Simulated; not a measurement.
Theory: DFT PBE, scalar-relativistic, plane waves, PAW. All cells share a 420 eV cutoff and Γ-centred k meshes spaced at most about 0.3 Å⁻¹ (about 0.25 or finer for metals, 2π included). No spin polarisation.

These are static total energies at zero pressure.

Compare these two cells of Si2Sn, each relaxed at this level.

A. Space group P-3m1 (No. 164), trigonal, a = 3.781 Å, c = 5.042 Å. Si has 3 Si at 2.41 Å and 3 Sn at 2.97 Å; Sn has 6 Si at 2.97 Å.

B. Space group P6_3/mmc (No. 194), hexagonal, a = 3.700 Å, c = 10.939 Å. Around Si lie 3 Si at 2.38 Å and 4 Sn at 3.08–3.26 Å; Sn has 8 Si at 3.08–3.26 Å and 6 Sn at 3.70 Å.

Problem. Which is lower in energy, and by how much?

Solution. A is lower, by 36 meV/atom. A has space group P-3m1 (No. 164), 20.8 Å³/atom and no gap on its mesh; B has space group P6_3/mmc (No. 194), 21.6 Å³/atom and no gap. Counting Si atoms around Sn (those within 1.25 times the shortest such distance or 1.15 times the sum of covalent radii; the shortest distance is added where it is long for a bond), A has Sn 6 from 3.0 Å and B has Sn 8 from 3.1 Å. The denser one is the lower, and pressure would at first widen the difference. Even the lower one lies +0.24 eV/atom against the reference forms of the elements (uncorrected), so neither is stable at this level. Both come from invented guesses. The lowest form computed isn't among them: it has Si and Sn ordered on diamond sites, space group P-3m1 (No. 164), 25.3 Å³/atom and lies 103 meV/atom below the best shown.

Cells relaxed within their symmetry can be saddle points. Some types were kept out of the candidates beforehand, so the set may lack a known form.
